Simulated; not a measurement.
**Stability checks on a candidate for BeS**

The cell was found from a structure generator's guess, not taken from experiment.

Method: DFT PBE, scalar-relativistic, plane waves, PAW. Settings of the last relaxation (16-atom cell): 420 eV, 4×2×8 k points, Gaussian smearing of 0.02 eV, no spin polarisation.

```
CELL_PARAMETERS angstrom
5.73130 0.00000 0.00000
0.00000 11.95730 0.00000
0.00000 0.00000 3.45359
ATOMIC_POSITIONS crystal
Be 0.83689 0.66691 0.00000
Be 0.33689 0.83309 0.00000
Be 0.83891 0.91154 0.50000
Be 0.33891 0.58846 0.50000
Be 0.16311 0.33309 0.00000
Be 0.66311 0.16691 0.00000
Be 0.16109 0.08846 0.50000
Be 0.66109 0.41154 0.50000
S 0.70824 0.83337 0.00000
S 0.20824 0.66663 0.00000
S 0.71010 0.58776 0.50000
S 0.21010 0.91224 0.50000
S 0.29176 0.16663 0.00000
S 0.79176 0.33337 0.00000
S 0.28990 0.41224 0.50000
S 0.78990 0.08776 0.50000
```

Energies over the elements count from the elements' standard structures at the same level, with no fitted energy shifts.

Problem. These tests were run: energy against the elements; random kick, then relaxation without symmetry; phonons on a 1×1×2 q mesh; elastic tensor. What do they show?

Solution.

```tsv
test	result
energy against the elements	−1.036 eV/atom
random kick, then relaxation without symmetry	returns
phonons on a 1×1×2 q mesh	no imaginary mode on the mesh
elastic tensor	least eigenvalue 44 GPa
```

It fails none of these tests. Whether a mixture of other phases lies lower isn't tested here.

The reference form of S is held partly by dispersion forces, which this level lacks. The kick test ran on a coarse mesh. The run for the phonons used a 4×2×8 k mesh. The run for the elastic tensor used a 4×2×8 k mesh.

Wall-clock times, where recorded: PBE single point (16 atoms), 6.7 s; PBE cell relaxation (2 runs, 16 atoms), 42 to 49 s each; PBE elastic-constant run (16 atoms), 11 min; PBE phonon run, 13 min. They ran on one thread of Intel Xeon 6975P-C (Granite Rapids). Launch command: `dft run input.yaml --threads 1 --pin off --max-ram 2560MiB --backend cpu --events-out ev --progress --plain --runs-dir out`. Each time covers all that its run computed. The hosts were shared, so the times are rough. The program was a development build.
